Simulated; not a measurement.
CrSe2 (1T monolayer) by several functionals

All numbers come from an electronic-structure code. Note: simulated data, non-magnetic, for a generated structure that need not be the stable one.

CrSe2 (1T monolayer), relaxed with r2SCAN. The sheet's in-plane cell has a = 3.233 Å, b = 3.233 Å (γ = 120.0°), and its outermost atoms lie 3.10 Å apart along the normal. Cr is surrounded by 6 Se at 2.43 Å; Se is surrounded by 3 Cr at 2.43 Å.

Band edges at fixed r2SCAN geometry:

| level | k mesh | gap (eV) | kind | edges | least direct gap (eV) |
| --- | --- | --- | --- | --- | --- |
| LDA | 12×12×1 | none (overlap 0.06) | – | – | – |
| PBE | 12×12×1 | none (overlap 0.07) | – | – | – |
| PBE+SOC | 12×12×1 | none (overlap 0.06) | – | – | – |
| r2SCAN | 12×12×1 | none (overlap 0.08) | – | – | – |

All runs use a smearing of 0.02 eV.
Wave cutoffs: 420 eV, 500 eV (r2SCAN).

r2SCAN gives no gap: the lowest nominally empty band dips 0.08 eV below the top of the last filled one (its bottom at M, the top at K), so the cell is a metal or semimetal at this level. With PBE+SOC the bands overlap by 0.06 eV (counted from 1, band 46 peaks at K and band 47 bottoms out at M): no gap.

No level opens a gap, but no hybrid is among them, and semilocal functionals can close a real gap.

Only the levels marked +SOC include spin-orbit coupling.

Cost: 6 timed runs behind this (inputs of 3 atoms) took 4.2 to 9.5 s of wall time each (median 5.9 s), on 2 threads of AMD EPYC 7R13 (Zen 3), plus one NVIDIA H100 GPU for 3 of the runs. For example: LDA single point, 4.2 s on 2 threads; r2SCAN single point, 9.5 s on 2 threads. Each time covers all that its run computed. The hosts were shared, and the program was a development build.
